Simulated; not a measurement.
## A Sr vacancy and an O vacancy, 5.06 Å apart on the ideal sites in cubic perovskite SrZrO3, 38 atoms, charge 0

All numbers come from an electronic-structure code (PAW, plane waves, no spin–orbit coupling) at the single k point (¼, ¼, ¼) without its symmetry partners. The atoms were relaxed with PBEsol in a fixed cell; other functionals are single points on those atoms unless said otherwise. The valence top and gap of the host come from its small cell on a dense mesh, with the band extrema sought between the mesh points, lined up by the mean potential, PBEsol gap 3.31 eV, r²SCAN gap 3.94 eV.

Cell: a = 8.260 Å, b = 8.260 Å, c = 8.260 Å, α = 90.00°, β = 90.00°, γ = 90.00°.

Nearest atoms after relaxation, from the placed atom (for vacancies from the middle of the vacant sites): O at 1.32 Å, Zr at 1.44 Å, O at 1.72 Å, Sr at 2.61 Å, O at 2.70 Å, O at 3.15 Å, O at 3.22 Å, Zr at 3.24 Å.

Chemical potentials μ are those of reference phases of the elements at zero temperature by the same functional (the usual solids, diamond for C, grey Sn, and the molecules H2, N2, O2, F2, Cl2, Br2 and S8).

```
functional  E(defect) − E(host) − Σ nμ + q·E_VBM (eV)  monopole (eV)  alignment (eV)  formation energy at E_F = VBM (eV)  moment (μB)             wall time, shared host
    PBEsol                                       7.19           0.00            0.00                                7.19  0 (no spin)  12 s on NVIDIA GB300 (relaxation)
    r²SCAN                                       7.86           0.00            0.00                                7.86  0 (no spin)                4 s on NVIDIA GB300
```

r²SCAN one-electron levels near the gap (the ten most localised at most), from the host's valence top:

```csv
level (eV),spin,filling,atoms sharing it,element of the atom with most weight
3.25,both,0.00,10.3,Zr
4.02,both,0.00,18.5,spread
4.19,both,0.00,16.4,spread
```

All elements are taken at their own reference at once; growth conditions shift these energies, within the limits that competing phases set.

The ideal cubic host may itself distort, and that gain is in these energies.

One k point and a cell of this size can leave errors of several tenths of an eV in such numbers.
